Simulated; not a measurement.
# In3Ga5As8: levels of theory, part 2 of 2

Aim: for In3Ga5As8, compare levels of theory; the runs are relaxing the atoms and single point.

unnamed code; DFT PBEsol, scalar-relativistic, plane waves, PAW, and further levels as typed in the inputs. Earlier steps stand in the parts before.

## 5. Single point: HSE06, no spin

It takes the final geometry of step 2.

The input, input.yaml:

```yaml
crystal:
  lattice:
    - [0.0, 5.8052, 5.8052]
    - [5.8052, 0.0, 5.8052]
    - [5.8052, 5.8052, 0.0]
  atoms:
    - { symbol: In, position: [0.0004920437, 0.0004920437, -0.0004920437] }
    - { symbol: Ga, position: [0.0, 0.0, 0.5] }
    - { symbol: Ga, position: [0.0003775003, 0.4996224997, -0.0003775003] }
    - { symbol: Ga, position: [0.0003775003, 0.4996224997, 0.5003775003] }
    - { symbol: As, position: [0.1297327947, 0.1297327947, 0.1297058892] }
    - { symbol: As, position: [0.1297327947, 0.1297327947, 0.6108285214] }
    - { symbol: As, position: [0.114589908, 0.6148049205, 0.1353025857] }
    - { symbol: As, position: [0.1108285214, 0.6297058892, 0.6297327947] }
    - { symbol: Ga, position: [0.4996224997, 0.0003775003, -0.0003775003] }
    - { symbol: Ga, position: [0.4996224997, 0.0003775003, 0.5003775003] }
    - { symbol: In, position: [0.5, 0.5, 0.0] }
    - { symbol: In, position: [0.4995079563, 0.4995079563, 0.5004920437] }
    - { symbol: As, position: [0.6148049205, 0.114589908, 0.1353025857] }
    - { symbol: As, position: [0.6297058892, 0.1108285214, 0.6297327947] }
    - { symbol: As, position: [0.6353025857, 0.6353025857, 0.1148049205] }
    - { symbol: As, position: [0.6353025857, 0.6353025857, 0.614589908] }
scf:
  occupations: { method: gaussian, width: 0.01 }
  n_extra_bands: 12
output:
  eigenvalues: true
  eigenstates: { kpoints: [[0, 0, 0]], e_range: [-2, 2] }
  write_density: true
  write_potential: true
  elf: true
  volumetric_format: npy
hamiltonian:
  xc: hse06
kpoints:
  mp_grid: { grid: [3, 3, 3] }
```

The run is started by

```console
$ dft run input.yaml --threads 16 --pin off --max-ram 49152MiB --backend cpu --events-out ev --progress --plain --runs-dir out
```

The log of the run:

```text
Warning: RAYON_NUM_THREADS=16 ignored (pool sized by the plan → 16); use --threads N
scf.n_extra_bands = 12 over 112 filled bands (N_el = 224.0): the run solves 124 bands
Engine: dft, aarch64-unknown-linux-gnu
Pseudopotentials: kind: paw
Pseudopotential: In, paw, valence charge 13, recommended cutoff 420 eV (normal), In.paw
Pseudopotential: Ga, paw, valence charge 13, recommended cutoff 420 eV (normal), Ga.paw
Pseudopotential: As, paw, valence charge 15, recommended cutoff 420 eV (normal), As.paw
Functional definition: HSE06
  parameter a = 0.25
  parameter omega = 0.11/bohr
  exchange = pbe_x - a*pbe_x_sr(omega) + a*exact_x_sr(omega)
  correlation = pbe_c
Crystal: 16 atoms, lattice volume = 391.275 Å³
Basis set: ecut = 420 eV, 7727 PW (Γ)
Bands: 124, of which v1, the nominal top of the filled ones, is band 112 counted from 1 (111 counted from 0)
Symmetry: 8 space group operations
Space group: I-4m2 (ITA 119), of the structure as read, at distance tolerance 7.3e-5 Å
k-points: 6 of 27 (time reversal used)
Non-local potential: In, projectors of the file, l = 0: 2, l = 1: 2, l = 2: 2, l = 3: 2
Non-local potential: Ga, projectors of the file, l = 0: 2, l = 1: 2, l = 2: 3, l = 3: 1
Non-local potential: As, projectors of the file, l = 0: 2, l = 1: 2, l = 2: 3, l = 3: 1
PAW form: soft (Blöchl's): semilocal exchange-correlation on the pseudo side does not see the compensation charge
PAW frozen core: In, regenerated for the run's functional, and the local potential with it (the file was generated under x = pbe(κ = 0.804, μ = 0.2195149727645171), c = pbe(β = 0.06672455060314922))
PAW frozen core: Ga, regenerated for the run's functional, and the local potential with it (the file was generated under x = pbe(κ = 0.804, μ = 0.2195149727645171), c = pbe(β = 0.06672455060314922))
PAW frozen core: As, regenerated for the run's functional, and the local potential with it (the file was generated under x = pbe(κ = 0.804, μ = 0.2195149727645171), c = pbe(β = 0.06672455060314922))
PAW one-centre angular grid: In, 590 points (default); XC on 64 Gauss nodes
PAW one-centre angular grid: Ga, 590 points (default); XC on 64 Gauss nodes
PAW one-centre angular grid: As, 590 points (default); XC on 64 Gauss nodes
Initial density: superposition of atomic densities (neutral atoms: chi_scale 0, normalization atom), corrected by the library's trained network
Initial wavefunctions: pseudopotential atomic-orbital guess
Functional: x = pbe(κ = 0.804, μ = 0.2195149727645171), c = pbe(β = 0.06672455060314922), warm-up for x = pbe(κ = 0.804, μ = 0.2195149727645171) + 0.25 (exact − pbe) at short range (hse, ω = 0.20786987370883472 Å⁻¹), c = pbe(β = 0.06672455060314922); HSE06 as pw.x's `hse` composes it (authors' and Libxc's form: `xc: wpbeh`)
SCF iter   1: F=—  HF=-74561.945236 eV  |F-HF|=—  |Δ(HF+E_count)|=         —  Δρ=1.76e-3  dr2=2.72e-2  ethr=1.77e-3  ⟨swp⟩=6.8  Hψ=2900  notcnv=0
preconditioner: auto → none  [insulator: Δε(μ)=0.017 eV  Ē_g=13.171 eV  σ=0.010 eV  W_gap=0.77  n_scr=112 (ndim 8)  ℏωp=22.5 eV  f_vac=0.092  D(μ)=5.50/eV (n_scr^D=26)]
SCF iter   2: F=—  HF=-74561.940925 eV  |F-HF|=—  |Δ(HF+E_count)|=   4.31e-3  Δρ=6.34e-4  dr2=3.87e-3  ethr=1.22e-5  ⟨swp⟩=6.2  Hψ=2486  notcnv=0  defer=2
preconditioner: auto → Kerker (q_TF=auto, 2.486 Å⁻¹)  [metal: Δε(μ)=0.009 eV  Ē_g=13.136 eV  σ=0.010 eV  W_gap=0.47  n_scr=112 (ndim 8)  ℏωp=22.5 eV  f_vac=0.089  D(μ)=9.30/eV (n_scr^D=58)]
SCF iter   3: F=—  HF=-74561.940021 eV  |F-HF|=—  |Δ(HF+E_count)|=   9.04e-4  Δρ=3.75e-4  dr2=1.04e-3  ethr=1.73e-6  ⟨swp⟩=4.7  Hψ=1824  notcnv=0  defer=1
SCF iter   4: F=—  HF=-74561.940200 eV  |F-HF|=—  |Δ(HF+E_count)|=   1.79e-4  Δρ=1.24e-4  dr2=1.52e-4  ethr=4.65e-7  ⟨swp⟩=3.2  Hψ=1748  notcnv=0
SCF iter   5: F=—  HF=-74561.940243 eV  |F-HF|=—  |Δ(HF+E_count)|=   4.32e-5  Δρ=9.30e-5  dr2=3.84e-5  ethr=6.80e-8  ⟨swp⟩=4.0  Hψ=2231  notcnv=0
SCF iter   6: F=—  HF=-74561.940270 eV  |F-HF|=—  |Δ(HF+E_count)|=   2.63e-5  Δρ=4.06e-5  dr2=1.14e-5  ethr=1.71e-8  ⟨swp⟩=4.0  Hψ=1961  notcnv=0
SCF iter   7: F=—  HF=-74561.940274 eV  |F-HF|=—  |Δ(HF+E_count)|=   4.07e-6  Δρ=1.68e-5  dr2=2.44e-6  ethr=5.07e-9  ⟨swp⟩=4.0  Hψ=1914  notcnv=0
SCF iter   8: F=—  HF=-74561.940274 eV  |F-HF|=—  |Δ(HF+E_count)|=   6.67e-7  Δρ=1.14e-5  dr2=1.04e-6  ethr=1.09e-9  ⟨swp⟩=4.0  Hψ=1861  notcnv=0
SCF iter   9: F=—  HF=-74561.940275 eV  |F-HF|=—  |Δ(HF+E_count)|=   2.97e-7  Δρ=4.85e-6  dr2=2.70e-7  ethr=4.63e-10  ⟨swp⟩=4.0  Hψ=1969  notcnv=0
SCF iter  10: F=—  HF=-74561.940275 eV  |F-HF|=—  |Δ(HF+E_count)|=   3.20e-8  Δρ=2.49e-6  dr2=7.92e-8  ethr=1.20e-10  ⟨swp⟩=3.0  Hψ=1882  notcnv=0
[... 3 lines left out ...]
SCF 1 converged in 13 iterations: F = -74561.940275 eV  dr2 = 3.03e-10
Initial density: handed on by an earlier stage of this run
Initial wavefunctions: those handed on with the density
Functional: x = pbe(κ = 0.804, μ = 0.2195149727645171) + 0.25 (exact − pbe) at short range (hse, ω = 0.20786987370883472 Å⁻¹), c = pbe(β = 0.06672455060314922); HSE06 as pw.x's `hse` composes it (authors' and Libxc's form: `xc: wpbeh`)
Exchange kernel: α = 0.2500, screened, ω = 0.2079 Å⁻¹, Wigner–Seitz truncation, v(0) = 1046.7297 eV·Å³, q-mesh 3×3×3, nearest image of the exchange supercell L = 24.63 Å, pair-density grid 32×32×32, without the augmentation charges, whose exchange is taken in its separable form by FFT convolution over the k-point mesh (sized by the pseudopotential files, 45×45×45 at the most), smooth part of the exact exchange by density-matrix convolution
Frozen-core exchange: fock
[... 2 lines left out ...]
eigensolver tolerance schedule calibrated: the retry pair's looser diagonalisation under-reported the residual by θ = 0.48 (0.14/decade); ethr = c·dr2/N_el runs at the constant in force after the calibration composes with the one it found (an armed cap, an earlier calibration), c = 5.0e-2
preconditioner: auto → none  [insulator: Δε(μ)=0.714 eV  Ē_g=15.491 eV  σ=0.010 eV  W_gap=1.00  n_scr=112 (ndim 8)  ℏωp=22.5 eV  f_vac=0.087  D(μ)=0.00/eV (n_scr^D=0)]
[... 5 lines left out ...]
SCF iter   6: F=—  HF=-74586.467617 eV  |F-HF|=—  |Δ(HF+E_count)|=   1.08e-3  Δρ=7.91e-5  dr2=2.06e-4  ethr=4.53e-9  ⟨swp⟩=4.2  Hψ=3878  notcnv=0
SCF iter   7: F=—  HF=-74586.469067 eV  |F-HF|=—  |Δ(HF+E_count)|=   1.45e-3  Δρ=1.66e-4  dr2=9.86e-5  ethr=4.53e-9  ⟨swp⟩=5.0  Hψ=3096  notcnv=0
SCF iter   8: F=-74586.469031 eV  HF=-74586.469036 eV  |F-HF|=4.28e-6  |Δ(HF+E_count)|=   3.13e-5  Δρ=1.77e-5  dr2=9.51e-6  ethr=4.53e-9  ⟨swp⟩=5.0  Hψ=2345  notcnv=0
SCF 2 stopped early in 8 iterations: F = -74586.469031 eV  dr2 = 9.51e-6
hybrid outer 1: dexx = +8.833e-2 eV, tail = 5.34e-4 eV
Exchange kernel: α = 0.2500, screened, ω = 0.2079 Å⁻¹, Wigner–Seitz truncation, v(0) = 1046.7297 eV·Å³, q-mesh 3×3×3, nearest image of the exchange supercell L = 24.63 Å, pair-density grid 32×32×32, without the augmentation charges, whose exchange is taken in its separable form by FFT convolution over the k-point mesh (sized by the pseudopotential files, 45×45×45 at the most), smooth part of the exact exchange by density-matrix convolution
Frozen-core exchange: fock
SCF iter   1: F=—  HF=-74586.469890 eV  |F-HF|=—  |Δ(HF+E_count)|=         —  Δρ=5.76e-5  dr2=1.35e-5  ethr=1.19e-6  ⟨swp⟩=4.8  Hψ=1612  notcnv=0
preconditioner: auto → none  [insulator: Δε(μ)=0.809 eV  Ē_g=15.385 eV  σ=0.010 eV  W_gap=1.00  n_scr=112 (ndim 8)  ℏωp=22.5 eV  f_vac=0.086  D(μ)=0.00/eV (n_scr^D=0)]
SCF iter   2: F=—  HF=-74586.469900 eV  |F-HF|=—  |Δ(HF+E_count)|=   1.07e-5  Δρ=2.93e-5  dr2=8.94e-6  ethr=3.35e-9  ⟨swp⟩=4.5  Hψ=2755  notcnv=0
SCF iter   3: F=—  HF=-74586.469900 eV  |F-HF|=—  |Δ(HF+E_count)|=   8.17e-7  Δρ=9.62e-6  dr2=6.42e-6  ethr=1.14e-9  ⟨swp⟩=3.3  Hψ=1765  notcnv=0
SCF iter   4: F=—  HF=-74586.470004 eV  |F-HF|=—  |Δ(HF+E_count)|=   1.04e-4  Δρ=2.06e-5  dr2=2.90e-6  ethr=1.42e-10  ⟨swp⟩=5.0  Hψ=3057  notcnv=0
SCF iter   5: F=—  HF=-74586.470003 eV  |F-HF|=—  |Δ(HF+E_count)|=   9.71e-7  Δρ=2.96e-6  dr2=1.66e-7  ethr=1.42e-10  ⟨swp⟩=4.2  Hψ=2109  notcnv=0
SCF iter   6: F=—  HF=-74586.470003 eV  |F-HF|=—  |Δ(HF+E_count)|=   1.22e-8  Δρ=1.20e-6  dr2=1.27e-7  ethr=2.36e-11  ⟨swp⟩=4.0  Hψ=1805  notcnv=0
SCF iter   7: F=-74586.470003 eV  HF=-74586.470003 eV  |F-HF|=5.70e-8  |Δ(HF+E_count)|=   7.72e-7  Δρ=3.98e-6  dr2=8.89e-8  ethr=6.68e-12  ⟨swp⟩=5.7  Hψ=2924  notcnv=0  defer=2
SCF 3 converged in 7 iterations: F = -74586.470003 eV  dr2 = 8.89e-8
hybrid outer 2: dexx = +1.132e-5 eV, tail = 4.44e-7 eV, Δε = 3.06e-3 eV (about 1.34e-4 eV left of the loop's levels)
NSCF: frozen V_eff on 1 k-points
hybrid SCF converged: 2 outer / 15 inner (+13 warm-up), last move |dexx| = 1.13e-5 eV, tail = 4.44e-7 eV
Stability not checked: this state was not tested for a lower state beside it, because the functional holds exact exchange (a hybrid, or Hartree-Fock), whose exchange loop this test does not read (fock_operator; see scf.lower_state_search)
Free energy (F): -74586.470003 eV
Frozen-core exchange: fock
Harris-Foulkes:  -74586.470003 eV  (|F-HF|=5.70e-8)
Internal energy: -74586.470003 eV  (E = F + TS)
E sigma→0 (E₀):  -74586.470003 eV
Fermi energy:    8.107720 eV
--- Per-component energies (eV) ---
  E_band       = -3071.881877
  E_kinetic    = 2127.748169
  E_local      = -29578.725077  (includes V_loc(G=0)·N_el)
  E_nonlocal   = -2133.719104
  E_hartree    = 14737.848970
  E_xc         = -1300.734061
  E_vxc        = -978.081543  (∫ρ·V_xc dr)
  E_exx        = -827.578025  (= α·E_x^exact, valence–valence)
  E_paw        = -36618.603087  (= ΣΔE_a)
  E_vpaw       = -329.651650  (= ΣTr[D̂ρ^β])
  E_aug_tail   = -0.000496  (compensation charges beyond the density's cutoff)
  E_ewald      = -20988.720258
  E_core_change = -3.987034  (= ΣΔE_core)
  E_smearing   = -0.000000  (= −TS)
  E_closure    = -0.000000  (closes the sum)
  Σ components = -74586.470003   (vs F -74586.470003, Δ=0.00e0)
--- Band table (eV; the first three rows and the last of 6) ---
  k-point 0: bands = ["-30.9245", "-30.9242", "-30.9239", "-30.9239", "-30.9238", "-30.9235", "-30.9235", "-30.9232", "-30.9191", "-30.9187", "-30.9185", "-30.9185", "-30.9117", "-30.9116", "-30.9114", "-30.9114", "-30.9113", "-30.9112", "-30.9112", "-30.9111", "-30.7465", "-30.7459", "-30.7459", "-30.7454", "-30.7433", "-30.7431", "-30.7430", "-30.7430", "-30.7393", "-30.7387", "-30.7387", "-30.7385", "-30.7302", "-30.7302", "-30.7299", "-30.7299", "-30.7298", "-30.7295", "-30.7295", "-30.7294", "-9.8884", "-9.8877", "-9.8877", "-9.8590", "-9.8447", "-9.8373", "-9.8373", "-9.8275", "-9.8184", "-9.8126", "-9.8126", "-9.8059", "-9.8024", "-9.8024", "-9.7958", "-9.7943", "-9.7793", "-9.7641", "-9.7543", "-9.7543", "-9.7519", "-9.7478", "-9.7397", "-9.7397", "-9.7332", "-8.5358", "-8.5358", "-8.5321", "-8.4862", "-8.4709", "-8.4709", "-8.4013", "-8.4013", "-8.3884", "-8.3448", "-8.3338", "-8.3309", "-8.3172", "-8.2937", "-8.2759", "-5.9308", "-4.1473", "-4.1473", "-4.1035", "-4.0955", "-3.3773", "-3.3773", "-3.3624", "0.2904", "0.4716", "0.6942", "0.6942", "0.9310", "1.0572", "1.2361", "4.7916", "4.8403", "4.8403", "4.9225", "4.9225", "5.0185", "6.1575", "6.2473", "6.3948", "6.4803", "6.4803", "6.6502", "6.7736", "6.7736", "7.6257", "7.7024", "7.7024", "8.5130", "9.1262", "9.1262", "9.4321", "9.6382", "9.7509", "9.7509", "9.8334", "10.0161", "10.1938", "10.2800", "12.2494"]
[... 3 lines left out ...]
```

Run time: 66 s. Hardware: 16 threads of Arm Neoverse V2, shared host; peak memory 6.5 GiB.

The maps below are laid out on this run's own conventional cell (a, b, c = 8.210, 8.210, 11.610 Å).

Density in a lattice plane of the grid's cell (edges 8.21 and 11.61 Å, at 0.000 of the third edge), which holds In and Ga and As.

Values in e/Å³, 12 rows by 8 columns:
```
 0.53  0.10  0.02  0.08  0.35  0.08  0.02  0.10
 0.05  0.03  0.02  0.03  0.05  0.03  0.02  0.03
 0.02  0.06  0.19  0.06  0.02  0.06  0.19  0.06
 0.05  0.35 12.43  0.35  0.05  0.35 12.43  0.35
 0.53  0.48  2.93  0.48  0.54  0.48  2.93  0.48
13.13  0.47  0.13  0.47 13.14  0.47  0.13  0.47
 0.55  0.11  0.02  0.11  0.54  0.11  0.02  0.11
 0.04  0.03  0.02  0.03  0.05  0.03  0.02  0.03
 0.01  0.05  0.16  0.06  0.02  0.06  0.16  0.05
 0.04  0.26  8.49  0.39  0.05  0.39  8.49  0.26
 0.55  0.45  4.36  0.55  0.35  0.55  4.36  0.45
13.14  0.47  0.13  0.34 52.69  0.34  0.13  0.47
```
Columns run along the first of these edges and rows up along the second, over one cell in 8 and 12 even steps from the bottom left corner. Atoms in the plane (fractional): In at (0.00, 0.00), Ga at (0.50, 0.00), As at (0.26, 0.13), As at (0.74, 0.13), In at (0.50, 0.50), In at (0.00, 0.50), As at (0.75, 0.64), As at (0.25, 0.64).

ELF in the same plane.

Ten even steps from ' ' (0.00) to '@' (0.76):
```
..--::......::::..::::......::--
::::::      ..------..      ::::
....          ......          ..
        ..              ..      
    ::**##**::      ::**##**::  
  ::##%%##%%**::  ::**%%##%%**::
..++%%++::++%%++..++%%++::++%%++
::==@@##--##@@==::==@@##--##@@==
..::==@@%%@@==::..::==@@%%@@==::
  ..::++++++::..  ..::++++++::..
..--::......::--..--::......::--
::::::      ::::::::::      ::::
....          ......          ..
        ..              ..      
    ..++##**::      ::**##++..  
  ..++##%%%%##::  ::##%%%%##++..
..==%%**::==%%++..++%%==::**%%==
::--@@##::++@@##--##@@++::##@@--
..::==@@%%@@%%--..--%%@@%%@@==::
  ..--++****--..++..--****++--..
```
Columns run along the first of these edges and rows up along the second, over one cell in 16 and 20 even steps from the bottom left corner. Atoms in the plane (fractional): In at (0.00, 0.00), Ga at (0.50, 0.00), As at (0.26, 0.13), As at (0.74, 0.13), In at (0.50, 0.50), In at (0.00, 0.50), As at (0.75, 0.64), As at (0.25, 0.64).

Both are smooth fields of the valence electrons: close to the nuclei they are not physical.

Outside the cores ELF peaks at 0.80 on the As–Ga line, 1.1 Å from As; 0.78 on the As–In line, 1.1 Å from As.

## 6. Summary of results

What follows sums up all 2 parts.

| step | level | volume (Å³/atom) | pressure (GPa) | energy (eV) | gap on the mesh (eV) | time |
| --- | --- | --- | --- | --- | --- | --- |
| 2 | PBEsol | 24.45 | 0.7 | -73800.228 | n/a | 13 s |
| 3 | r2SCAN | 24.45 | n/a | -74709.731 | 0.45 | 6.9 s |
| 4 | r2SCAN with spin-orbit coupling | 24.45 | n/a | -74644.491 | 0.34 | 68 s |
| 5 | HSE06 | 24.45 | n/a | -74586.470 | 0.81 | 66 s |

Totals of different systems or levels have different zeros; only balanced differences at one level mean anything.

What this shows: The rows set the runs side by side; convergence of the settings was not tested in this session.
